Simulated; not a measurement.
Method: DFT PBE, scalar-relativistic, plane waves, PAW, and for the lanthanide a 4f-in-core norm-conserving potential. Settings: cutoff 690 eV, Γ-centred meshes spaced at most about 0.3 Å⁻¹, and about 0.25 Å⁻¹ or finer for metals (2π included), Gaussian smearing. No spin polarisation.

All energies are static (0 K, no zero-point motion).

Problem. Which of these relaxed structures of SmHg3O is the lowest in energy?
A.

```
Sm Hg O
1.0
     4.89248    0.00000    0.00000
     0.00000    4.89248    0.00000
     0.00000    0.00000    4.89248
Sm Hg O
1 3 1
Direct
  0.50000 0.50000 0.50000
  0.50000 0.00000 0.00000
  0.00000 0.50000 0.00000
  0.00000 0.00000 0.50000
  0.00000 0.00000 0.00000
```

B.

```
Sm Hg O
1.0
     4.34583    0.00000    0.00000
     0.00000    4.34583    0.00000
     0.00000    0.00000    9.38757
Sm Hg O
1 3 1
Direct
  0.50000 0.50000 0.50000
  0.00000 0.00000 0.50000
  0.00000 0.00000 0.21428
  0.00000 0.00000 0.78572
  0.00000 0.00000 0.00000
```

Solution. A. The other, B, lies 72 meV/atom higher. Forms: A antiperovskite type, Pm-3m; B P4/mmm. Counting Hg or Sm atoms around O (for each partner element, those within 1.25 times its shortest distance or 1.15 times the sum of covalent radii, where it is the nearest in units of that sum or under 1.3; the shortest distance is added where it is long for a bond): A has O 6 from 2.4 Å; B has O 2. Both come from invented guesses. The lowest form computed isn't among them: it has space group P6mm (No. 183), 34.1 Å³/atom and lies 0.69 eV/atom below the best shown. Even the lowest of the cells shown lies +0.06 eV/atom against the elements.

Spin–orbit coupling, which can matter for Hg, is left out. Cells relaxed within their symmetry can be saddle points. Some candidate types were left out of the draw beforehand, so a known form may be missing.

The lanthanide is trivalent by construction, without f bands, f moments or other valences. The reference runs of the other elements, and any phases without the lanthanide, used 420 eV, which shifts energies against them by under 10 meV/atom. The lanthanide's reference is the lowest of its hcp, dhcp and fcc cells.
